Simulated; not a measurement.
**MoSe2: the band gap up the ladder of functionals**

The task here is to estimate one member of a computed series from the others.

The runs shown are made with an electronic-structure code. PAW datasets, plane waves. Spin-unpolarised throughout. Whether this structure exists isn't addressed.

**The structure to begin with**

The cell was relaxed beforehand with r2SCAN+rVV10.

The sheet's in-plane cell has a = 3.303 Å, b = 3.303 Å (γ = 120.0°), and its outermost atoms lie 10.46 Å apart along the normal. Around Mo lie 6 Se at 2.53 Å; around Se lie 3 Mo at 2.53 Å.

The structure in full:

```
CELL_PARAMETERS angstrom
3.30258 0.00000 0.00000
-1.65129 2.86012 0.00000
0.00000 0.00000 44.29545
ATOMIC_POSITIONS crystal
Mo 0.33333 0.66667 0.23536
Se 0.66667 0.33333 0.27281
Se 0.66667 0.33333 0.19795
Mo 0.00000 0.00000 0.39675
Se 0.66667 0.33333 0.43417
Se 0.66667 0.33333 0.35931
```
Periodic in the plane only; c spans the vacuum.

The first run:

The input, input.yaml:

```yaml
crystal:
  lattice:
    - [3.3025819437, 0.0, 0.0]
    - [-1.6512909719, 2.8601198613, 0.0]
    - [0.0, 0.0, 44.2954452752]
  atoms:
    - { symbol: Mo, position: [0.3333333333, 0.6666666667, 0.2353649868] }
    - { symbol: Se, position: [0.6666666667, 0.3333333333, 0.2728072826] }
    - { symbol: Se, position: [0.6666666667, 0.3333333333, 0.1979467633] }
    - { symbol: Mo, position: [0.0, 0.0, 0.3967541809] }
    - { symbol: Se, position: [0.6666666667, 0.3333333333, 0.4341724044] }
    - { symbol: Se, position: [0.6666666667, 0.3333333333, 0.3593118851] }
  periodic: [true, true, false]
kpoints:
  mp_grid: { grid: [12, 12, 1] }
  band_path:
    path:
      - [0, 0, 0]
      - [0.5, 0, 0]
      - [0.3333333333333, 0.3333333333333, 0]
      - [0, 0, 0]
    npoints: 10
hamiltonian:
  xc: pbe
scf:
  occupations: { method: fermi_dirac, width: 0.02 }
  n_extra_bands: 5
output:
  forces: true
  stress: true
  eigenvalues: true
```

Started as:

```console
$ dft run input.yaml --threads 4 --pin off --max-ram 5529MiB --backend cpu --events-out ev --progress --plain --runs-dir out
```

Among the steps run: PBE bands along the symmetry lines; r2SCAN; HSE06; Single point with PBE+SOC; PBE0; LDA at the same geometry; Single point with Hartree-Fock.

One of the session's tables, all rows but one given; the rest of the session is left out.

```
       level  gap (eV)
         PBE      1.48
      r2SCAN         ?
       HSE06      1.93
     PBE+SOC      1.37
        PBE0      2.59
         LDA      1.47
Hartree-Fock      5.40
```

Q: Estimate the row for r2SCAN from the others.

**Answer.** gap (eV): 1.57. In the column «gap (eV)» it lies between PBE (1.48) and HSE06 (1.93).

Meshes: PBE 12×12×1, r2SCAN 12×12×1, HSE06 6×6×1, PBE+SOC 12×12×1, PBE0 6×6×1, LDA 12×12×1, Hartree-Fock 6×6×1

What this shows: The gap runs from 1.37 eV (PBE+SOC) to 5.40 eV (Hartree-Fock). PBE reaches 77 % of the HSE06 value, and r2SCAN 81 %. PBE0 lies 0.66 eV above HSE06, which differs from it by screening the long-range exchange. The levels disagree on whether the gap is direct.

To keep in mind: Warnings in the runs' records: stress exchange threshold loose, stress scf threshold loose.

Cost: 7 timed runs behind this (inputs of 6 atoms) needed 5.1 s to 3.1 min of wall time each (median 42 s), on 4 threads of Intel Xeon 6975P-C (Granite Rapids). Among them: LDA single point, 5.1 s; PBE band structure, 8.6 s; r2SCAN single point, 14 s; PBE0 single point, 2.4 min; HSE06 single point, 2.9 min. The times give a sense of scale, and aren't a controlled comparison. The hosts were shared with other jobs. The program was a development build.
